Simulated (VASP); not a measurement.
GePd in VASP: the effect of Hubbard term

The system is GePd.

```
CELL_PARAMETERS angstrom
3.17167 0.00000 0.00000
0.00000 3.17167 0.00000
0.00000 0.00000 3.17167
ATOMIC_POSITIONS crystal
Ge 0.00000 0.00000 0.00000
Pd 0.50000 0.50000 0.50000
```

The cell was built by a generator and needn't be a form met in nature.

Alike in all runs:

| Item | Value |
| --- | --- |
| Program | VASP 6.6.1 |
| Task | single point |
| Functional | PBE |
| Potentials or basis | VASP PAW PBE potentials, release 64 (Ge_d, Pd) |
| Cutoff | 520 eV |
| k mesh | 8 × 8 × 8 |
| Occupations | fermi-dirac, width 0.05 eV |
| Spin | no spin polarisation |
| Further INCAR settings | ALGO = Normal; EDIFF = 1e-06 |

```tsv
Hubbard term	pressure (GPa)
none	0.4
Pd d U = 2 eV	-1.6
Pd d U = 3 eV	-2.5
Pd d U = 4 eV	-3.5
Pd d U = 5 eV	-4.5
Pd d U = 6 eV	-5.5
Pd d U = 8 eV	?
```

Problem. What does the run with Hubbard term Pd d U = 8 eV give?

Solution. Pressure -8.9 GPa.

Worked out: A straight line through the other rows of the pressure, of slope -0.98 GPa per eV, extrapolates to -7.4 GPa, against the run's -8.9.

Caveats: U without spin polarisation on a metal has little footing (some runs); the U is typed as a test and isn't derived for this compound (some runs).

Wall-clock times with 2 atoms in the input: PBE+U single point (6 runs), 6.5 to 7.1 s each; PBE single point, 6.9 s. They ran on one MPI rank of Intel Xeon Platinum 8488C (Sapphire Rapids). Launch command: `mpirun -np 1 vasp_std > vasp.out`. The times give a sense of scale, and aren't a controlled comparison. The hosts were shared with other jobs.
